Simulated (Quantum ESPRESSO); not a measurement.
# Tuning the work function of Ti(0001), part 4 of 8

Aim: how a monolayer of each of several elements shifts the work function of Ti(0001).

Quantum ESPRESSO 7.5; plane-wave DFT, PBE, GBRV ultrasoft pseudopotentials.

So far. Step 5 (Projected density of states, clean face): The atomic orbitals miss 2.8 % of the occupied states, so charges and projections are rough. Step 6 (Relaxing the ions, P overlayer): The relaxation lowers the energy by 44 meV an atom. On the free atoms the largest force ends at 0.012 eV/Å.

## (7) Self-consistent run, P overlayer

P.esm.in

```
&control
  prefix = 'P.esm'
  outdir = './out'
  pseudo_dir = './pseudo'
  calculation = 'scf'
  tprnfor = .true.
/
&system
  ibrav = 0
  nat = 5
  ntyp = 2
  ecutwfc = 40
  ecutrho = 200
  occupations = 'smearing'
  smearing = 'mv'
  degauss = 0.02
  assume_isolated = 'esm'
  esm_bc = 'bc1'
/
&electrons
  conv_thr = 1e-07
  mixing_beta = 0.4
  electron_maxstep = 120
  mixing_mode = 'local-TF'
/
ATOMIC_SPECIES
  Ti  47.8670  ti_pbe_v1.4.uspp.F.UPF
  P   30.9738  p_pbe_v1.5.uspp.F.UPF
CELL_PARAMETERS angstrom
  2.95000000000000 0.00000000000000 0.00000000000000
  1.47500000000000 2.55477494116409 0.00000000000000
  0.00000000000000 0.00000000000000 26.02690000000000
ATOMIC_POSITIONS crystal
  Ti  0.666666666700 0.666666666700 -0.180244404150
  Ti  0.000000000000 0.000000000000 -0.090249053150
  Ti  0.666666666700 0.666666666700 -0.000908998650
  Ti  0.000000000000 0.000000000000 0.088571098150
  P   0.000000000000 0.000000000000 0.180244404150
K_POINTS automatic
  12 12 1 0 0 0
```

Run with:

```bash
$ OMP_NUM_THREADS=1 mpirun -n 4 pw.x -nk 4 -in P.esm.in > P.esm.out
```

What it wrote:

```text
[banner, memory and clock lines left out]
Program PWSCF v.7.5 starts
[citation notice left out]

[...]
Message from routine setup:
[...]
bravais-lattice index     =            0
     lattice parameter (alat)  =       5.5747  a.u.
     unit-cell volume          =    1323.7126 (a.u.)^3
     number of atoms/cell      =            5
     number of atomic types    =            2
     number of electrons       =        53.00
     number of Kohn-Sham states=           32
     kinetic-energy cutoff     =      40.0000  Ry
     charge density cutoff     =     200.0000  Ry
     scf convergence threshold =      1.0E-07
     mixing beta               =       0.4000
     number of iterations used =            8  local-TF  mixing
     Exchange-correlation=  SLA  PW   PBX  PBC
                           (   1   4   3   4   0   0   0)

     Effective Screening Medium Method
     Boundary Conditions: Vacuum-Slab-Vacuum
     total charge in unit cell        =   0.0000
     grid points for fit at edges     =        4

[...]
PseudoPot. # 1 for Ti read from file:
     ./pseudo/ti_pbe_v1.4.uspp.F.UPF
     Pseudo is Ultrasoft + core correction, Zval = 12.0
     Generated by new atomic code, or converted to UPF format
     Using radial grid of  851 points,  6 beta functions with:
                l(1) =   0
                l(2) =   0
                l(3) =   1
                l(4) =   1
                l(5) =   2
                l(6) =   2
     Q(r) pseudized with  6 coefficients,  rinner =    1.000   1.000   1.000
                                                       1.000   1.000

     PseudoPot. # 2 for P  read from file:
     ./pseudo/p_pbe_v1.5.uspp.F.UPF
     Pseudo is Ultrasoft + core correction, Zval =  5.0
     Generated by new atomic code, or converted to UPF format
     Using radial grid of  903 points,  6 beta functions with:
                l(1) =   0
                l(2) =   0
                l(3) =   1
                l(4) =   1
                l(5) =   2
                l(6) =   2
     Q(r) pseudized with  8 coefficients,  rinner =    1.300   1.300   1.300
                                                       1.300   1.300

     atomic species   valence    mass     pseudopotential
     Ti               12.00    47.86700     Ti( 1.00)
     P                 5.00    30.97380     P ( 1.00)

      6 Sym. Ops. (no inversion) found

[...]
number of k points=    19  Marzari-Vanderbilt smearing, width (Ry)=  0.0200
[...]
Dense  grid:    63437 G-vectors     FFT dimensions: (  25,  25, 225)

     Smooth grid:    45343 G-vectors     FFT dimensions: (  24,  24, 200)

     Check: negative core charge=   -0.000003

     Initial potential from superposition of free atoms

     starting charge      48.9997, renormalised to      53.0000

     negative rho (up, down):  8.982E-03 0.000E+00
     Starting wfcs are   44 randomized atomic wfcs

     per-process dynamical memory:    57.9 Mb

     Self-consistent Calculation

     iteration #  1     ecut=    40.00 Ry     beta= 0.40
     Davidson diagonalization with overlap
     c_bands:  2 eigenvalues not converged
     c_bands:  2 eigenvalues not converged
     c_bands:  4 eigenvalues not converged
     c_bands:  2 eigenvalues not converged
     c_bands:  3 eigenvalues not converged
     ethr =  1.00E-02,  avg # of iterations = 18.6

     negative rho (up, down):  6.470E-02 0.000E+00

     total energy              =    -509.03748013 Ry
     estimated scf accuracy    <     495.14368663 Ry

     iteration #  2     ecut=    40.00 Ry     beta= 0.40
[...]
negative rho (up, down):  1.428E-01 0.000E+00

[...]
total energy              =    -494.82753163 Ry
     estimated scf accuracy    <     374.32574049 Ry

     iteration #  3     ecut=    40.00 Ry     beta= 0.40
[...]
c_bands:  2 eigenvalues not converged
     c_bands:  3 eigenvalues not converged
     c_bands:  1 eigenvalues not converged
[...]
negative rho (up, down):  1.419E-01 0.000E+00

[...]
total energy              =    -489.56006361 Ry
     estimated scf accuracy    <     160.67919695 Ry

     iteration #  4     ecut=    40.00 Ry     beta= 0.40
[...]
c_bands:  4 eigenvalues not converged
     c_bands:  5 eigenvalues not converged
[...]
negative rho (up, down):  1.055E-01 0.000E+00

[...]
total energy              =    -488.72151261 Ry
     estimated scf accuracy    <      87.52448314 Ry

     iteration #  5     ecut=    40.00 Ry     beta= 0.40
[...]
negative rho (up, down):  2.674E-01 0.000E+00

[...]
total energy              =    -468.53815546 Ry
     estimated scf accuracy    <     158.69543161 Ry

     iteration #  6     ecut=    40.00 Ry     beta= 0.40
[...]
c_bands:  5 eigenvalues not converged
[...]
negative rho (up, down):  7.327E-02 0.000E+00

[...]
total energy              =    -457.58345256 Ry
     estimated scf accuracy    <    1155.32422602 Ry

[...]
iteration # 70     ecut=    40.00 Ry     beta= 0.40
[...]
c_bands:  2 eigenvalues not converged
[...]
negative rho (up, down):  5.985E-03 0.000E+00

[...]
total energy              =    -492.38446717 Ry
     estimated scf accuracy    <       0.00004185 Ry

     iteration # 71     ecut=    40.00 Ry     beta= 0.40
[...]
negative rho (up, down):  6.031E-03 0.000E+00

[...]
total energy              =    -492.38435007 Ry
     estimated scf accuracy    <       0.00000731 Ry

     iteration # 72     ecut=    40.00 Ry     beta= 0.40
[...]
negative rho (up, down):  6.017E-03 0.000E+00

[...]
total energy              =    -492.38433982 Ry
     estimated scf accuracy    <       0.00000313 Ry

     iteration # 73     ecut=    40.00 Ry     beta= 0.40
[...]
negative rho (up, down):  6.043E-03 0.000E+00

[...]
End of self-consistent calculation

          k = 0.0000 0.0000 0.0000 (  5715 PWs)   bands (ev):

   -61.8946 -61.7360 -61.6853 -61.6303 -38.3296 -38.1844 -37.9305 -37.8617
   -37.8617 -37.7432 -37.7432 -37.7186 -37.6780 -37.6780 -37.6290 -37.6290
   -16.9157 -10.6987  -9.8264  -8.7831  -7.8908  -7.3788  -5.0408  -4.6332
    -4.4543  -4.2347  -4.2346  -4.2008  -4.2007  -4.1885  -4.0732  -4.0723

          k = 0.0000 0.0962 0.0000 (  5701 PWs)   bands (ev):

   -61.8899 -61.7303 -61.6808 -61.6272 -38.3197 -38.1788 -37.9394 -37.8872
   -37.8689 -37.7750 -37.7511 -37.7304 -37.6924 -37.6856 -37.6554 -37.6340
   -16.7793 -10.5119  -9.6522  -8.6234  -7.7386  -7.2567  -5.0783  -4.7697
    -4.6820  -4.4274  -4.3481  -4.2096  -4.1227  -4.0867  -4.0137  -3.9262

[...]
the Fermi energy is    -4.9509 ev

!    total energy              =    -492.38423536 Ry
     estimated scf accuracy    <       0.00000009 Ry
     smearing contrib. (-TS)   =       0.00072731 Ry
     internal energy E=F+TS    =    -492.38496267 Ry

     The total energy is F=E-TS. E is the sum of the following terms:
     one-electron contribution =    8528.89769791 Ry
     hartree contribution      =   -4280.51719361 Ry
     xc contribution           =     -77.80438933 Ry
     ewald contribution        =   -4662.96107765 Ry

     convergence has been achieved in  73 iterations

     negative rho (up, down):  6.043E-03 0.000E+00

     Forces acting on atoms (cartesian axes, Ry/au):

     atom    1 type  1   force =     0.00000000    0.00000000    0.02146913
     atom    2 type  1   force =     0.00000000    0.00000000   -0.02133414
     atom    3 type  1   force =     0.00000000    0.00000000   -0.00030612
     atom    4 type  1   force =     0.00000000    0.00000000   -0.00012721
     atom    5 type  2   force =     0.00000000    0.00000000    0.00025740

     Total force =     0.030270     Total SCF correction =     0.000840

[...]
```

It took 3.4 min on 4 MPI ranks of Arm Neoverse V1, shared host; peak memory 0.6 GiB.

Read from the output:

| Quantity | Value |
| --- | --- |
| free energy | -6699.2288 eV |
| Fermi energy | -4.951 eV |
| vacuum line at the lower end of the cell, over the Fermi level | 4.428 eV |
| vacuum line at the upper end of the cell, over the Fermi level | 5.474 eV |

The potential energy, planar mean oscillates, so the rows of the table below give means over windows of 2.32 Å about each position, cut where the curve ends. Its maxima inside the range that stand out by 2 % of the span (Å: eV): -3.5: -0.206, -1.2: -0.453, 1.2: -0.403, 3.6: 1.19. Its minima: -4.7: -19.5, -2.3: -19.3, 0.0: -19.2, 2.3: -19.6, 4.7: -16.7.

Electrostatic potential energy of an electron; zero at the Fermi level. The potential energy, planar mean by z; means over each step:

```
 z (Å)  potential energy, planar mean (eV)
-11.80                                4.43
 -9.48                                4.42
 -7.16                                3.84
 -4.84                               -8.76
 -2.52                               -8.68
 -0.20                               -8.75
  2.12                               -8.86
  4.44                               -6.38
  6.76                                4.86
  9.08                                5.47
 11.40                                5.47
```

The covered face stands at 5.47 eV against 4.41 eV when clean.

Inside the slab this potential holds the local part of the pseudopotentials, which can be repulsive at the nuclei; only its value in the vacuum has a meaning of its own.

## (8) Projected density of states, P overlayer

P.pdos.in

```
&projwfc
  prefix = 'P.esm'
  outdir = './out'
  filpdos = 'P.pdos'
  Emin = -12.951
  Emax = -0.951
  DeltaE = 0.1
  ngauss = 0
  degauss = 0.01
/
```

Run with:

```bash
$ OMP_NUM_THREADS=1 mpirun -n 4 projwfc.x -in P.pdos.in > P.pdos.out
```

What it wrote:

```text
[banner, memory and clock lines left out]
Program PROJWFC v.7.5 starts

          URL

     ./out/P.esm.save/

     IMPORTANT: XC functional enforced from input :
     Exchange-correlation= PBE
                           (   1   4   3   4   0   0   0)
     Any further DFT definition will be discarded
     Please, verify this is what you really want

     Check: negative core charge=   -0.000003

     negative rho (up, down):  6.043E-03 0.000E+00

     Gaussian broadening (read from input): ngauss,degauss=   0    0.010000

     Calling projwave ....
     one sub-group per band group will be used

     linear algebra parallelized on   4 procs

  Problem Sizes
  natomwfc =           44
  nx       =           22
  nbnd     =           32
  nkstot   =           19
  npwx     =         1452
  nkb      =           90

     Atomic states used for projection
     (read from pseudopotential files):

     state #   1: atom   1 (Ti ), wfc  1 (l=0 m= 1)
     state #   2: atom   1 (Ti ), wfc  2 (l=1 m= 1)
     state #   3: atom   1 (Ti ), wfc  2 (l=1 m= 2)
     state #   4: atom   1 (Ti ), wfc  2 (l=1 m= 3)
     state #   5: atom   1 (Ti ), wfc  3 (l=0 m= 1)
     state #   6: atom   1 (Ti ), wfc  4 (l=2 m= 1)
     state #   7: atom   1 (Ti ), wfc  4 (l=2 m= 2)
     state #   8: atom   1 (Ti ), wfc  4 (l=2 m= 3)
     state #   9: atom   1 (Ti ), wfc  4 (l=2 m= 4)
     state #  10: atom   1 (Ti ), wfc  4 (l=2 m= 5)
     state #  11: atom   2 (Ti ), wfc  1 (l=0 m= 1)
     state #  12: atom   2 (Ti ), wfc  2 (l=1 m= 1)
     state #  13: atom   2 (Ti ), wfc  2 (l=1 m= 2)
     state #  14: atom   2 (Ti ), wfc  2 (l=1 m= 3)
     state #  15: atom   2 (Ti ), wfc  3 (l=0 m= 1)
     state #  16: atom   2 (Ti ), wfc  4 (l=2 m= 1)
     state #  17: atom   2 (Ti ), wfc  4 (l=2 m= 2)
     state #  18: atom   2 (Ti ), wfc  4 (l=2 m= 3)
     state #  19: atom   2 (Ti ), wfc  4 (l=2 m= 4)
     state #  20: atom   2 (Ti ), wfc  4 (l=2 m= 5)
     state #  21: atom   3 (Ti ), wfc  1 (l=0 m= 1)
     state #  22: atom   3 (Ti ), wfc  2 (l=1 m= 1)
     state #  23: atom   3 (Ti ), wfc  2 (l=1 m= 2)
     state #  24: atom   3 (Ti ), wfc  2 (l=1 m= 3)
     state #  25: atom   3 (Ti ), wfc  3 (l=0 m= 1)
     state #  26: atom   3 (Ti ), wfc  4 (l=2 m= 1)
     state #  27: atom   3 (Ti ), wfc  4 (l=2 m= 2)
     state #  28: atom   3 (Ti ), wfc  4 (l=2 m= 3)
     state #  29: atom   3 (Ti ), wfc  4 (l=2 m= 4)
     state #  30: atom   3 (Ti ), wfc  4 (l=2 m= 5)
     state #  31: atom   4 (Ti ), wfc  1 (l=0 m= 1)
     state #  32: atom   4 (Ti ), wfc  2 (l=1 m= 1)
     state #  33: atom   4 (Ti ), wfc  2 (l=1 m= 2)
     state #  34: atom   4 (Ti ), wfc  2 (l=1 m= 3)
     state #  35: atom   4 (Ti ), wfc  3 (l=0 m= 1)
     state #  36: atom   4 (Ti ), wfc  4 (l=2 m= 1)
     state #  37: atom   4 (Ti ), wfc  4 (l=2 m= 2)
     state #  38: atom   4 (Ti ), wfc  4 (l=2 m= 3)
     state #  39: atom   4 (Ti ), wfc  4 (l=2 m= 4)
     state #  40: atom   4 (Ti ), wfc  4 (l=2 m= 5)
     state #  41: atom   5 (P  ), wfc  1 (l=0 m= 1)
     state #  42: atom   5 (P  ), wfc  2 (l=1 m= 1)
     state #  43: atom   5 (P  ), wfc  2 (l=1 m= 2)
     state #  44: atom   5 (P  ), wfc  2 (l=1 m= 3)

[... projections of each state ...]
Lowdin Charges:

     Atom #   1: total charge =  11.6612, s =  3.0904,
     Atom #   1: total charge =  11.6612, p =  5.9900, pz=  1.9969, px=  1.9965, py=  1.9965,
     Atom #   1: total charge =  11.6612, d =  2.5808, dz2=  0.4673, dxz=  0.4931, dyz=  0.4931, dx2-y2=  0.5637, dxy=  0.5637,
     Atom #   2: total charge =  11.6436, s =  3.0404,
     Atom #   2: total charge =  11.6436, p =  5.9904, pz=  1.9963, px=  1.9970, py=  1.9970,
     Atom #   2: total charge =  11.6436, d =  2.6129, dz2=  0.5790, dxz=  0.4764, dyz=  0.4764, dx2-y2=  0.5406, dxy=  0.5406,
     Atom #   3: total charge =  11.6418, s =  3.0387,
     Atom #   3: total charge =  11.6418, p =  5.9898, pz=  1.9960, px=  1.9969, py=  1.9969,
     Atom #   3: total charge =  11.6418, d =  2.6133, dz2=  0.5993, dxz=  0.4459, dyz=  0.4459, dx2-y2=  0.5611, dxy=  0.5611,
     Atom #   4: total charge =  11.5009, s =  2.9083,
     Atom #   4: total charge =  11.5009, p =  5.9875, pz=  1.9946, px=  1.9964, py=  1.9964,
     Atom #   4: total charge =  11.5009, d =  2.6051, dz2=  0.7062, dxz=  0.3994, dyz=  0.3994, dx2-y2=  0.5501, dxy=  0.5501,
     Atom #   5: total charge =   5.2050, s =  1.8734,
     Atom #   5: total charge =   5.2050, p =  3.3316, pz=  1.3989, px=  0.9663, py=  0.9663,
     Atom #   5: total charge =   5.2050, d =  0.0000, dz2=  0.0000, dxz=  0.0000, dyz=  0.0000, dx2-y2=  0.0000, dxy=  0.0000,
     Spilling Parameter:   0.0254

Note: The following floating-point exceptions are signalling: IEEE_DIVIDE_BY_ZERO IEEE_UNDERFLOW_FLAG
Note: The following floating-point exceptions are signalling: IEEE_DIVIDE_BY_ZERO IEEE_UNDERFLOW_FLAG
Note: The following floating-point exceptions are signalling: IEEE_DIVIDE_BY_ZERO IEEE_UNDERFLOW_FLAG
Note: The following floating-point exceptions are signalling: IEEE_DIVIDE_BY_ZERO IEEE_UNDERFLOW_FLAG
```

Run time: 1.2 s. Hardware: 4 MPI ranks; peak memory 0.11 GiB; 4.5 s of CPU time.

Read from the output:

```
spilling of the projection : 0.0254
```

Projected DOS an atom over height of the atomic layer and energy from the Fermi level. Columns are the atomic layers from the bottom up.

Values in states/eV, 22 rows by 5 columns, each cell a mean:
```
2.22 1.70 2.17 2.05 0.68
2.50 1.20 1.17 0.97 0.37
1.93 0.98 1.23 1.03 0.65
1.43 1.50 1.26 1.06 0.56
1.45 1.23 1.04 1.28 0.73
0.84 1.08 1.26 1.41 0.94
1.06 1.22 1.17 1.18 0.80
0.67 1.04 1.09 0.86 0.96
0.41 0.57 0.53 0.36 0.63
0.33 0.37 0.36 0.33 0.55
0.22 0.19 0.26 0.22 0.57
0.20 0.23 0.24 0.26 0.87
0.14 0.16 0.14 0.17 0.43
0.11 0.16 0.15 0.15 0.45
0.05 0.12 0.13 0.06 0.05
0.03 0.08 0.09 0.03 0.01
0.01 0.02 0.02 0.01 0.00
0.00 0.00 0.00 0.00 0.00
0.00 0.00 0.00 0.00 0.00
0.00 0.00 0.00 0.00 0.00
0.00 0.00 0.00 0.00 0.01
0.00 0.00 0.00 0.02 0.31
```
Columns: height of the atomic layer (Å) from -4.69 to 4.69; rows upwards: energy from the Fermi level (eV) from -8.00 to 0.700.

The atomic orbitals miss 2.5 % of the occupied states, so charges and projections are rough.

[end of part 4 of 8]

[Logs are printed without paths, hosts, clocks, repeated set-up lines and the standing remarks that a program may print on its own settings, such as how far it seeks lower states.]

[Hosts, paths, dates, database ids (printed as entryN), source tags and the programs' standing remarks are cut or masked in the printed files.]

[Maps of the electrostatic potential energy from the unnamed code leave out the sawtooth potential of an applied field or a dipole correction, so their vacuum need not be flat; planar profiles and work functions include it.]
